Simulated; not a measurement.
Stability of a relaxed cell of CdIn₂Te₄

Atoms and cell were relaxed at zero pressure (6.0 % in volume from the start). The relaxed cell:

```
CELL_PARAMETERS angstrom
0.00000 6.40540 0.00000
6.40540 0.00000 0.00000
3.20270 3.20270 -6.35575
ATOMIC_POSITIONS crystal
In 0.75000 0.25000 0.50000
Cd 0.00000 0.00000 0.00000
Te 0.36668 0.41080 0.72665
Te 0.58920 0.09333 0.27335
Te 0.90667 0.86256 0.72665
Te 0.13744 0.63332 0.27335
In 0.50000 0.50000 0.00000
```

Space group I-4 (No. 82); conventional cell a = 6.405 Å, b = 6.405 Å, c = 12.711 Å, α = 90.00°, β = 90.00°, γ = 90.00°.

Computed with plane-wave PAW DFT: PBE, 420 eV cutoff, 5×5×5 Γ-centred mesh, fermi-dirac occupations of width 0.100 eV. Spin: none; no U, no spin-orbit coupling.

Task: Where does it lie against the elements?

Result: -0.384 eV an atom at 0 K against the elements' lowest computed crystals and the free molecules of gases, with no empirical correction.

Task: Does it lie on the convex hull?

Result: Among the phases that we computed and relaxed alike, the lowest mixture with other formulas is 29 % CdTe + 7 % In$_{2}$Te$_{5}$ + 65 % In$_{7}$Te$_{10}$ (shares of atoms). The cell lies 26 meV an atom below it, so this formula doesn't split. No lower structure of the same formula is in the table beyond the error of 20 meV, so it is stable at this level.

The start was: a known structure type with other elements put in, at an estimated volume. An invented cell need not be a known compound.

Caveats: differences under 20 meV an atom lie within the error of meshes and cutoff; the relaxation keeps the start's symmetry, so a distorted cell may lie lower; no spin-orbit coupling, which can move compounds of heavy elements by tens of meV.

Cost: the run behind this (7 atoms in its input) took 2.2 min of wall time on 2 threads (processor not recorded). Launch command: `dft run input.yaml --threads 2 --pin off --max-ram 3584MiB --backend cpu --events-out ev --progress --plain --runs-dir out`. The program was a development build.
